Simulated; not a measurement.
Sc, omega (AlB2-type): geometry optimisation

These are results of DFT, RPBE, plane waves (420 eV) with PAW, scalar-relativistic, not measurements. The PAW files were generated under PBE, with cores re-solved for the functional.

k-point mesh 7×7×10, Fermi-Dirac smearing 0.1 eV, no spin polarisation. Cell and atoms relax.

Starting structure:

```yaml
crystal:
  lattice:
    - [5.2083761254, 0.0, 0.0]
    - [-2.6041880627, 4.5105860371, 0.0]
    - [0.0, 0.0, 3.1927345649]
  atoms:
    - { symbol: Sc, position: [0.0, 0.0, 0.0] }
    - { symbol: Sc, position: [0.3333333333, 0.6666666667, 0.5] }
    - { symbol: Sc, position: [0.6666666667, 0.3333333333, 0.5] }
hamiltonian:
  xc: rpbe
  pseudopotentials:
    kind: paw
    paw:
      Sc: "pseudopotentials/Sc.paw"
basis:
  ecutwfc: 420
  fft_grid_basis: typed
kpoints:
  mp_grid: { grid: [7, 7, 10], shift: [0, 0, 0] }
magnetization:
  spin_polarized: false
scf:
  occupations: { method: fermi_dirac, width: 0.1 }
relax:
  max_steps: 60
  f_tol: 0.01
  cell: {}
output:
  write_density: true
  write_potential: true
  elf: true
  volumetric_format: npy
```

Question: What cell does the relaxation end in?

Answer: P6/mmm with a = 5.215 Å, c = 3.254 Å (c/a = 0.624); 25.55 Å³ per atom against 25.00 at the start (2.2 %).

Question: How much energy does the relaxation gain?

Answer: 3.3 meV per atom.

Cost: the RPBE relaxation behind this (3 atoms in its input) took 11 s of wall time on 2 threads (processor not recorded). The program was a development build.
